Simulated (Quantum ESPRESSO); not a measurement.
# TiSe (Pm-3m) in Quantum ESPRESSO: further runs

One crystal, TiSe, is run at these levels: PBEsol+U; tasks: single point.

Everything below comes from runs of Quantum ESPRESSO 7.5. Logs are shortened: lines on timing, memory, paths and dates and some standing lists are left out, and cuts for length are marked.

## Step 1: The structure

The structure is cubic, space group Pm-3m (No. 221). Conventional cell: a = 3.403 Å, b = 3.403 Å, c = 3.403 Å, α = 90.00°, β = 90.00°, γ = 90.00°. Ti (site symmetry m-3m) is surrounded by 8 Se at 2.95 Å. Se (site symmetry m-3m) is surrounded by 8 Ti at 2.95 Å.

The cell comes from a database or a generator and needn't be the stable form of this composition.

## Step 2: Single point, PBEsol+U, collinear spin, zero start

Contents of pw.in:

```
&CONTROL
  calculation = 'scf'
  prefix = 'pwscf'
  outdir = './tmp'
  pseudo_dir = './pseudo'
  tprnfor = .true.
  disk_io = 'nowf'
/
&SYSTEM
  ibrav = 0
  nat = 2
  ntyp = 2
  ecutwfc = 45
  ecutrho = 360
  nbnd = 18
  occupations = 'smearing'
  smearing = 'gaussian'
  degauss = 0.00367493
  nspin = 2
  starting_magnetization(1) = 0
  starting_magnetization(2) = 0
  tot_magnetization = 0
  nosym = .true.
  starting_ns_eigenvalue(1,1,1) = 0
  starting_ns_eigenvalue(2,1,1) = 0
  starting_ns_eigenvalue(3,1,1) = 0
  starting_ns_eigenvalue(4,1,1) = 0
  starting_ns_eigenvalue(5,1,1) = 1
  starting_ns_eigenvalue(1,2,1) = 0
  starting_ns_eigenvalue(2,2,1) = 0
  starting_ns_eigenvalue(3,2,1) = 0
  starting_ns_eigenvalue(4,2,1) = 0
  starting_ns_eigenvalue(5,2,1) = 1
/
&ELECTRONS
  conv_thr = 5d-07
  electron_maxstep = 100
  mixing_beta = 0.7
  mixing_ndim = 20
/
ATOMIC_SPECIES
Ti    47.8670 ti_pbesol_v1.4.uspp.F.UPF
Se    78.9710 se_pbesol_v1.uspp.F.UPF
CELL_PARAMETERS angstrom
   3.4034008100    0.0000000000    0.0000000000
   0.0000000000    3.4034008100    0.0000000000
   0.0000000000    0.0000000000    3.4034008100
ATOMIC_POSITIONS crystal
Ti     0.0000000000    0.0000000000    0.0000000000
Se     0.5000000000    0.5000000000    0.5000000000
K_POINTS automatic
6 6 6 0 0 0
HUBBARD {ortho-atomic}
U Ti-3d 7.0
```

Potentials or basis: GBRV 1.5 PBEsol.

On the command line:

```console
$ OMP_NUM_THREADS=1 mpirun -n 2 pw.x -nk 2 -in pw.in > pw.out
```

pw.out:

```text
This program is part of the open-source Quantum ESPRESSO suite
     for quantum simulation of materials; please cite
         "P. Giannozzi et al., J. Phys.:Condens. Matter 21 395502 (2009);
         "P. Giannozzi et al., J. Phys.:Condens. Matter 29 465901 (2017);
         "P. Giannozzi et al., J. Chem. Phys. 152 154105 (2020);
     in publications or presentations arising from this work. More details at

     K-points division:     npool     =       2
     Subspace diagonalization in iterative solution of the eigenvalue problem:
     a serial algorithm will be used

     G-vector sticks info
     --------------------
     sticks:   dense  smooth     PW     G-vecs:    dense   smooth      PW
     Sum        1201     593    185                30839    10827    1935

     Using Slab Decomposition

     bravais-lattice index     =            0
     lattice parameter (alat)  =       6.4315  a.u.
     unit-cell volume          =     266.0332 (a.u.)^3
     number of atoms/cell      =            2
     number of atomic types    =            2
     number of electrons       =        18.00 (up:   9.00, down:   9.00)
     number of Kohn-Sham states=           18
     kinetic-energy cutoff     =      45.0000  Ry
     charge density cutoff     =     360.0000  Ry
     scf convergence threshold =      5.0E-07
     mixing beta               =       0.7000
     number of iterations used =           20  plain     mixing
     Exchange-correlation= SLA  PW   PSX  PSC
                           (   1   4  10   8   0   0   0)
     Hubbard projectors: ortho-atomic
     Hubbard parameters of DFT+U (Dudarev formulation) in eV:
     U(Ti-3d) =  7.0000

     Internal variables: lda_plus_u =T, lda_plus_u_kind = 0

     Internal variables: orbital_resolved =F, hub_pot_fix =F, apply_U = F

     celldm(1)=   6.431495  celldm(2)=   0.000000  celldm(3)=   0.000000
     celldm(4)=   0.000000  celldm(5)=   0.000000  celldm(6)=   0.000000

     crystal axes: (cart. coord. in units of alat)
               a(1) = (   1.000000   0.000000   0.000000 )
               a(2) = (   0.000000   1.000000   0.000000 )
               a(3) = (   0.000000   0.000000   1.000000 )

     reciprocal axes: (cart. coord. in units 2 pi/alat)
               b(1) = (  1.000000  0.000000  0.000000 )
               b(2) = (  0.000000  1.000000  0.000000 )
               b(3) = (  0.000000  0.000000  1.000000 )

     PseudoPot. # 1 for Ti read from file:
     ti_pbesol_v1.4.uspp.F.UPF
     Pseudo is Ultrasoft + core correction, Zval = 12.0
     Generated by new atomic code, or converted to UPF format
     Using radial grid of  851 points,  6 beta functions with:
                l(1) =   0
                l(2) =   0
                l(3) =   1
                l(4) =   1
                l(5) =   2
                l(6) =   2
     Q(r) pseudized with  6 coefficients,  rinner =    1.000   1.000   1.000
                                                       1.000   1.000

     PseudoPot. # 2 for Se read from file:
     se_pbesol_v1.uspp.F.UPF
     Pseudo is Ultrasoft + core correction, Zval =  6.0
     Generated by new atomic code, or converted to UPF format
     Using radial grid of  877 points,  6 beta functions with:
                l(1) =   0
                l(2) =   0
                l(3) =   1
                l(4) =   1
                l(5) =   2
                l(6) =   2
     Q(r) pseudized with  8 coefficients,  rinner =    1.300   1.300   1.300
                                                       1.300   1.300

     atomic species   valence    mass     pseudopotential
     Ti               12.00    47.86700     Ti( 1.00)
     Se                6.00    78.97100     Se( 1.00)

     Starting magnetic structure
     atomic species   magnetization
     Ti              0.000
     Se              0.000

     No symmetry found

   Cartesian axes

     site n.     atom                  positions (alat units)
         1        Ti     tau(   1) = (   0.0000000   0.0000000   0.0000000  )
         2        Se     tau(   2) = (   0.5000000   0.5000000   0.5000000  )

     number of k points=   112  Gaussian smearing, width (Ry)=  0.0037

     Number of k-points >= 100: set verbosity='high' to print them.

     Dense  grid:    30839 G-vectors     FFT dimensions: (  40,  40,  40)

     Smooth grid:    10827 G-vectors     FFT dimensions: (  27,  27,  27)

     Check: negative core charge=   -0.000007
     Generating pointlists ...
     new r_m :   0.3572 (alat units)  2.2976 (a.u.) for type    1
     new r_m :   0.3572 (alat units)  2.2976 (a.u.) for type    2

     Initial potential from superposition of free atoms

     starting charge      16.9999, renormalised to      18.0000

     negative rho (up, down):  4.544E-04 4.544E-04

     STARTING HUBBARD OCCUPATIONS:

     =================== HUBBARD OCCUPATIONS ===================
     ------------------------ ATOM    1 ------------------------
     Tr[ns(  1)] (up, down, total) =   0.50000  0.50000  1.00000
     Atomic magnetic moment for atom   1 =   0.00000
     SPIN  1
     eigenvalues:
       0.100  0.100  0.100  0.100  0.100
     eigenvectors (columns):
       1.000  0.000  0.000  0.000  0.000
       0.000  1.000  0.000  0.000  0.000
       0.000  0.000  1.000  0.000  0.000
       0.000  0.000  0.000  1.000  0.000
       0.000  0.000  0.000  0.000  1.000
     occupation matrix ns (before diag.):
       0.100  0.000  0.000  0.000  0.000
       0.000  0.100  0.000  0.000  0.000
       0.000  0.000  0.100  0.000  0.000
       0.000  0.000  0.000  0.100  0.000
       0.000  0.000  0.000  0.000  0.100
     SPIN  2
     eigenvalues:
       0.100  0.100  0.100  0.100  0.100
     eigenvectors (columns):
       1.000  0.000  0.000  0.000  0.000
       0.000  1.000  0.000  0.000  0.000
       0.000  0.000  1.000  0.000  0.000
       0.000  0.000  0.000  1.000  0.000
       0.000  0.000  0.000  0.000  1.000
     occupation matrix ns (before diag.):
       0.100  0.000  0.000  0.000  0.000
       0.000  0.100  0.000  0.000  0.000
       0.000  0.000  0.100  0.000  0.000
       0.000  0.000  0.000  0.100  0.000
       0.000  0.000  0.000  0.000  0.100

     Number of occupied Hubbard levels =    1.0000

     Atomic wfc used for Hubbard projectors are orthogonalized

     Starting wfcs are   14 randomized atomic wfcs +    4 random wfcs

     Self-consistent Calculation

     iteration #  1     ecut=    45.00 Ry     beta= 0.70
     Davidson diagonalization with overlap
     ethr =  1.00E-02,  avg # of iterations =  5.0

     =================== HUBBARD OCCUPATIONS ===================
     ------------------------ ATOM    1 ------------------------
     Tr[ns(  1)] (up, down, total) =   0.62623  0.62623  1.25246
     Atomic magnetic moment for atom   1 =   0.00000
     SPIN  1
     eigenvalues:
       0.064  0.065  0.065  0.216  0.216
     eigenvectors (columns):
       0.000  0.000 -0.000  0.037 -0.999
       0.012 -0.905  0.426 -0.000 -0.000
       0.286 -0.405 -0.869 -0.000  0.000
       0.000 -0.000  0.000  0.999  0.037
       0.958  0.132  0.254 -0.000  0.000
     occupation matrix ns (before diag.):
       0.216  0.000 -0.000 -0.000 -0.000
       0.000  0.065 -0.000 -0.000 -0.000
      -0.000 -0.000  0.065 -0.000 -0.000
      -0.000 -0.000 -0.000  0.216 -0.000
      -0.000 -0.000 -0.000 -0.000  0.064
     SPIN  2
     eigenvalues:
       0.064  0.065  0.065  0.216  0.216
     eigenvectors (columns):
       0.000  0.000 -0.000  0.037 -0.999
       0.012 -0.905  0.426 -0.000 -0.000
       0.286 -0.405 -0.869 -0.000  0.000
       0.000 -0.000  0.000  0.999  0.037
       0.958  0.132  0.254 -0.000  0.000
     occupation matrix ns (before diag.):
       0.216  0.000 -0.000 -0.000 -0.000
       0.000  0.065 -0.000 -0.000 -0.000
      -0.000 -0.000  0.065 -0.000 -0.000
      -0.000 -0.000 -0.000  0.216 -0.000
      -0.000 -0.000 -0.000 -0.000  0.064

     Number of occupied Hubbard levels =    1.2525

     WARNING!!! Modifying starting ns matrices according to input values

     =================== HUBBARD OCCUPATIONS ===================
     ------------------------ ATOM    1 ------------------------
     Tr[ns(  1)] (up, down, total) =   1.00000  1.00000  2.00000
     Atomic magnetic moment for atom   1 =   0.00000
     SPIN  1
     eigenvalues:
      -0.000 -0.000  0.000  0.000  1.000
     eigenvectors (columns):
       0.000  0.000 -0.000 -0.037 -0.999
       0.452 -0.845  0.285  0.000 -0.000
      -0.110 -0.370 -0.922 -0.000  0.000
       0.000 -0.000  0.000 -0.999  0.037
       0.885  0.386 -0.260  0.000  0.000
     occupation matrix ns (before diag.):
       0.999  0.000 -0.000 -0.037 -0.000
       0.000  0.000 -0.000 -0.000 -0.000
      -0.000 -0.000  0.000  0.000  0.000
      -0.037 -0.000  0.000  0.001  0.000
      -0.000 -0.000  0.000  0.000  0.000
     SPIN  2
     eigenvalues:
      -0.000 -0.000  0.000  0.000  1.000
     eigenvectors (columns):
       0.000  0.000 -0.000 -0.037 -0.999
       0.452 -0.845  0.285  0.000 -0.000
      -0.110 -0.370 -0.922 -0.000  0.000
       0.000 -0.000  0.000 -0.999  0.037
       0.885  0.386 -0.260  0.000  0.000
     occupation matrix ns (before diag.):
       0.999  0.000 -0.000 -0.037 -0.000
       0.000  0.000 -0.000 -0.000 -0.000
      -0.000 -0.000  0.000  0.000  0.000
      -0.037 -0.000  0.000  0.001  0.000
      -0.000 -0.000  0.000  0.000  0.000

     Number of occupied Hubbard levels =    2.0000

     negative rho (up, down):  7.614E-04 7.614E-04

     total energy              =    -162.12280485 Ry
     estimated scf accuracy    <       0.66256878 Ry

     total magnetization       =     0.00 Bohr mag/cell
     absolute magnetization    =     0.00 Bohr mag/cell

     iteration #  2     ecut=    45.00 Ry     beta= 0.70
     Davidson diagonalization with overlap
     ethr =  3.68E-03,  avg # of iterations =  2.8

     negative rho (up, down):  3.662E-04 3.662E-04

     total energy              =    -161.39945372 Ry
     estimated scf accuracy    <       5.84388987 Ry

     total magnetization       =     0.00 Bohr mag/cell
     absolute magnetization    =     0.00 Bohr mag/cell
[... 115 lines left out ...]
     total energy              =    -162.20891765 Ry
     estimated scf accuracy    <       0.00000063 Ry

     total magnetization       =     0.00 Bohr mag/cell
     absolute magnetization    =     0.00 Bohr mag/cell

     iteration # 13     ecut=    45.00 Ry     beta= 0.70
     Davidson diagonalization with overlap
     ethr =  3.51E-09,  avg # of iterations =  2.1

     negative rho (up, down):  2.853E-04 2.853E-04

     Magnetic moment per site  (integrated on atomic sphere of radius R)
     atom   1 (R=0.357)  charge= 10.2675  magn=  0.0000
     atom   2 (R=0.357)  charge=  4.9826  magn=  0.0000

     End of self-consistent calculation

     =================== HUBBARD OCCUPATIONS ===================
     ------------------------ ATOM    1 ------------------------
     Tr[ns(  1)] (up, down, total) =   1.14362  1.14362  2.28724
     Atomic magnetic moment for atom   1 =   0.00000
     SPIN  1
     eigenvalues:
       0.033  0.058  0.059  0.085  0.909
     eigenvectors (columns):
       0.007  0.000  0.000 -0.000 -1.000
       0.000 -1.000 -0.010 -0.000 -0.000
       0.000 -0.010  1.000  0.000  0.000
       1.000  0.000 -0.000 -0.000  0.007
      -0.000  0.000  0.000 -1.000  0.000
     occupation matrix ns (before diag.):
       0.909  0.000 -0.000 -0.006 -0.000
       0.000  0.058 -0.000 -0.000  0.000
      -0.000 -0.000  0.059 -0.000 -0.000
      -0.006 -0.000 -0.000  0.033  0.000
      -0.000  0.000 -0.000  0.000  0.085
     SPIN  2
     eigenvalues:
       0.033  0.058  0.059  0.085  0.909
     eigenvectors (columns):
       0.007  0.000  0.000 -0.000 -1.000
       0.000 -1.000 -0.010 -0.000 -0.000
       0.000 -0.010  1.000  0.000  0.000
       1.000  0.000 -0.000 -0.000  0.007
      -0.000  0.000  0.000 -1.000  0.000
     occupation matrix ns (before diag.):
       0.909  0.000 -0.000 -0.006 -0.000
       0.000  0.058 -0.000 -0.000  0.000
      -0.000 -0.000  0.059 -0.000 -0.000
      -0.006 -0.000 -0.000  0.033  0.000
      -0.000  0.000 -0.000  0.000  0.085

     Number of occupied Hubbard levels =    2.2872

     Number of k-points >= 100: set verbosity='high' to print the bands.

     the spin up/dw Fermi energies are    11.2245   11.2245 ev

!    total energy              =    -162.20894430 Ry
     estimated scf accuracy    <       0.00000040 Ry
     smearing contrib. (-TS)   =      -0.00000000 Ry
     internal energy E=F+TS    =    -162.20894430 Ry

     The total energy is F=E-TS. E is the sum of the following terms:
     one-electron contribution =     -48.33544326 Ry
     hartree contribution      =      30.69759869 Ry
     xc contribution           =     -47.36315285 Ry
     ewald contribution        =     -97.36341003 Ry
     Hubbard energy            =       0.15546315 Ry

     total magnetization       =     0.00 Bohr mag/cell
     absolute magnetization    =     0.00 Bohr mag/cell

     convergence has been achieved in  13 iterations

     negative rho (up, down):  2.853E-04 2.853E-04

     Forces acting on atoms (cartesian axes, Ry/au):

     atom    1 type  1   force =     0.00000006    0.00000052    0.00000162
     atom    2 type  2   force =    -0.00000006   -0.00000052   -0.00000162

     Total force =     0.000002     Total SCF correction =     0.000008
     SCF correction compared to forces is large: reduce conv_thr to get better values

=------------------------------------------------------------------------------=
   JOB DONE.
=------------------------------------------------------------------------------=
```

Run time: 54 s. Hardware: 2 MPI ranks of Arm Neoverse V1, shared host; peak memory 0.34 GiB.

Results:

```
Free energy                                           : -2206.9651 eV
Net moment                                            : 0.00 μB per cell
Absolute moment                                       : 0.00 μB per cell
Valence electrons inside the program's atomic spheres : Ti 10.27; Se 4.98
```

Eigenvalues of the final occupation matrices:
```tsv
site	spin	trace	eigenvalues
Ti 1 3d	1	1.14	0.03 0.06 0.06 0.08 0.91
Ti 1 3d	2	1.14	0.03 0.06 0.06 0.08 0.91
```

Caveat: the total moment is fixed, so each spin has its own Fermi level.

(Continued in part 2 of 2.)
